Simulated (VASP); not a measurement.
# Settings for Eu: spin and orbital moments with spin-orbit coupling

Eu, Im-3m (no. 229), 1 atom in the cell. LDA, spin-orbit coupling; PAW potentials Eu (PBE set). VASP 6.6.1.

Wanted: orbital moments along the spin within 0.004 muB; sizes of the spin moments within 0.02 muB.

U: none.

POSCAR:
```
Eu
1.0
   -2.3030000000      2.3030000000      2.3030000000
    2.3030000000     -2.3030000000      2.3030000000
    2.3030000000      2.3030000000     -2.3030000000
Eu
1
Direct
    0.0000000000      0.0000000000      0.0000000000
```

The series start from Symmetry (ISYM): -1; Electronic algorithm: Normal; Density mixing: linear for magnets; LMAXMIX: 6; Cutoff (eV): 430; Smearing: MP 0.1; k-point spacing (1/Å): 0.31. Each series keeps the choices made before it, and each single choice may use up half of a tolerance.

## Symmetry (ISYM)

| Symmetry (ISYM) | Orbital moments along the spin, largest deviation (muB) | Sizes of the spin moments, largest deviation (muB) | SCF iterations | Time (s) |
|---|---|---|---|---|
| -1 | 0.0000 | 0.000 | 22 | 240 |
| 2 | 0.0000 | 0.000 | 23 | 43 |

Chosen: 2, the fastest of those that stay within half of the tolerance.

## Electronic algorithm

| Electronic algorithm | Orbital moments along the spin, largest deviation (muB) | Sizes of the spin moments, largest deviation (muB) | SCF iterations |
|---|---|---|---|
| Normal | 0.0000 | 0.000 | 23 |
| Fast | no result | no result | 200 |
| All | 0.0000 | 0.000 | 63 |

Chosen: Normal.

## Density mixing

| Density mixing | Orbital moments along the spin, largest deviation (muB) | Sizes of the spin moments, largest deviation (muB) | SCF iterations |
|---|---|---|---|
| linear for magnets | 0.0000 | 0.000 | 23 |
| default | 0.0000 | 0.000 | 24 |
| AMIX 0.2, AMIX_MAG 0.8 | 0.0000 | 0.000 | 20 |

Chosen: linear for magnets.

## LMAXMIX

| LMAXMIX | Orbital moments along the spin, largest deviation (muB) | Sizes of the spin moments, largest deviation (muB) | SCF iterations |
|---|---|---|---|
| 6 | 0.0000 | 0.000 | 23 |
| 2 | 0.0000 | 0.000 | 22 |

Chosen: 6.

## Cutoff (eV)

| Cutoff (eV) | Orbital moments along the spin, largest deviation (muB) | Sizes of the spin moments, largest deviation (muB) | SCF iterations |
|---|---|---|---|
| 300 | 0.0120 | 0.004 | 22 |
| 360 | 0.0010 | 0.012 | 24 |
| 430 | 0.0010 | 0.003 | 23 |
| 520 | 0.0000 | 0.000 | 23 |
| 600 (reference) | 0.0000 | 0.000 | 25 |

Chosen: 430, the loosest value from which every tighter one stays within half of the tolerance.

## Smearing

| Smearing | Orbital moments along the spin, largest deviation (muB) | Sizes of the spin moments, largest deviation (muB) | SCF iterations |
|---|---|---|---|
| MP 0.2 | 0.0180 | 0.004 | 21 |
| MP 0.1 | 0.0050 | 0.023 | 23 |
| MP 0.05 | 0.0100 | 0.037 | 32 |
| tetrahedron (reference) | 0.0000 | 0.000 | 23 |

Chosen: tetrahedron; the one before it in the list is off by more than half of the tolerance.

These runs use the 7 × 7 × 7 mesh, and narrower widths need denser meshes.

## k-point spacing (1/Å)

| k-point spacing (1/Å) | Orbital moments along the spin, largest deviation (muB) | Sizes of the spin moments, largest deviation (muB) | SCF iterations | Time (s) |
|---|---|---|---|---|
| 0.42 | 0.0100 | 0.002 | 23 | 18 |
| 0.31 | 0.0010 | 0.025 | 23 | 44 |
| 0.23 | 0.0010 | 0.002 | 23 | 79 |
| 0.17 | 0.0030 | 0.010 | 24 | 185 |
| 0.14 (reference) | 0.0000 | 0.000 | 22 | 278 |

Chosen: 0.14; the next looser run is off by more than half of the tolerance, so convergence isn't shown beyond this value.

## All choices together

| Input | Orbital moments along the spin, largest deviation (muB) | Sizes of the spin moments, largest deviation (muB) |
|---|---|---|
| LSORBIT with default cutoff, precision and mixing, moments started parallel (naive) | 0.0030 | 0.010 |
| chosen settings | 0.0010 | 0.002 |
| reference settings throughout | 0.0000 | 0.000 |

The chosen settings stay within the tolerance of the reference run, but the reference itself isn't shown to be converged in: k-point spacing (1/Å).

Values of the reference run: Orbital moments along the spin: -0.158 μB; Sizes of the spin moments: 6.684 μB.

## The input

INCAR:
```
PREC = Accurate
ENCUT = 430
EDIFF = 1E-7
NELM = 200
ALGO = Normal
ISMEAR = -5
SIGMA = 0.05
LREAL = False
LASPH = True
LMAXMIX = 6
LORBIT = 11
LWAVE = False
LCHARG = False
GGA = CA
VOSKOWN = 1
GGA_COMPAT = False
ISYM = 2
LSORBIT = True
LORBMOM = True
MAGMOM = 0 0 7.5
NBANDS = 31
AMIX = 0.2
BMIX = 1E-4
AMIX_MAG = 0.8
BMIX_MAG = 1E-4
```

KPOINTS:
```
Automatic mesh
0
Gamma
  14 14 14
  0 0 0
```

Commands:
```
cat potpaw_PBE.64/Eu/POTCAR > POTCAR
mpirun -np 4 vasp_ncl > vasp.out
```

The naive input happens to agree within the tolerance here, in 57 s.

Limits: Smearing was compared on the starting mesh, so part of its differences there is mesh error.

The chosen input took VASP 6.6.1 278 s on 4 cores (AMD EPYC 9R45 (Zen 5)), a shared host.
